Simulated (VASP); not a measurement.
CdO, 10 atoms in the cell. The cell holds a slab with vacuum, 10 atoms: a = 3.323 Å, b = 4.700 Å, c = 20.647 Å, α = 90.00°, β = 90.00°, γ = 90.00°. The cell was built by a generator and needn't be a form met in nature.

| Item | Value |
| --- | --- |
| Program | VASP 6.6.1 |
| Task | relaxation of the atoms |
| Functional | PBE |
| Potentials or basis | VASP PAW PBE potentials, release 64 (Cd, O) |
| Cutoff | 520 eV |
| k mesh | 8 × 6 × 1 |
| Occupations | gaussian, width 0.03 eV |
| Spin | no spin polarisation |
| Dipole correction | yes |
| Further INCAR settings | ALGO = Fast; EDIFF = 1e-06; IBRION = 2; EDIFFG = -0.01; NSW = 90 |

Potentials or basis: VASP PAW PBE potentials, release 64 (Cd, O).

The run is started by

```bash
$ cat potpaw_PBE.64/Cd/POTCAR potpaw_PBE.64/O/POTCAR > POTCAR
$ mpirun -np 4 vasp_std > vasp.out
```

Hardware: 4 MPI ranks on Intel(R) Xeon(R) Platinum 8259CL CPU @ 2.50GHz (Skylake/Cascade Lake), on a shared host.

Problem. How long does it take, and how much memory?

Solution. Run time: 14 min on 4 MPI ranks on Intel(R) Xeon(R) Platinum 8259CL CPU @ 2.50GHz (Skylake/Cascade Lake) (shared host), peak memory 0.61 GiB a rank. Counts: scf iterations 121, k points 20, ion steps 12.
